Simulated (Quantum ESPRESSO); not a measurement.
The system is CrBr2.

```
CELL_PARAMETERS angstrom
3.93460 0.00000 0.00000
-1.96730 3.40746 0.00000
0.00000 0.00000 6.34732
ATOMIC_POSITIONS crystal
Cr 0.00000 0.00000 0.00000
Br 0.33333 0.66667 0.25200
Br 0.66667 0.33333 0.74800
```

Measurements of this composition are mostly on another form, of space group No. 12.

Base run:

- Program: Quantum ESPRESSO 7.5
- Functional: PBEsol
- Potentials or basis: GBRV 1.5 PBEsol
- Cutoff: 612 eV
- Density cutoff: 4898 eV
- k mesh: 5 × 5 × 3
- Occupations: gaussian, width 0.05 eV
- Spin: no spin polarisation
- Hubbard terms: Cr d U = 4 eV

Its results: band gap on the k mesh 2.56 eV, indirect (least direct gap 2.72 eV); largest force 1.396 eV/Å.

Problem. The run is repeated on the same cell with these changes: start of the occupations from crystal_field to random4; other keys from none to diagonalization = paro. What comes out?

Solution. Band gap on the k mesh 2.44 eV, direct; largest force 1.119 eV/Å.

Caveats: an odd mesh through Γ misses points on the zone boundary, where band edges often lie; forces of over 1 eV/Å show positions far from the minimum, so gaps and moduli don't describe the material at rest.

Run times: of two timed runs behind this (PBEsol+U single point; inputs of 3 atoms), the shorter took 67 s of wall time and the longer 8 min, on one thread of Arm Neoverse V1 or Intel Xeon Platinum 8375C (Ice Lake). The hosts were shared with other jobs.
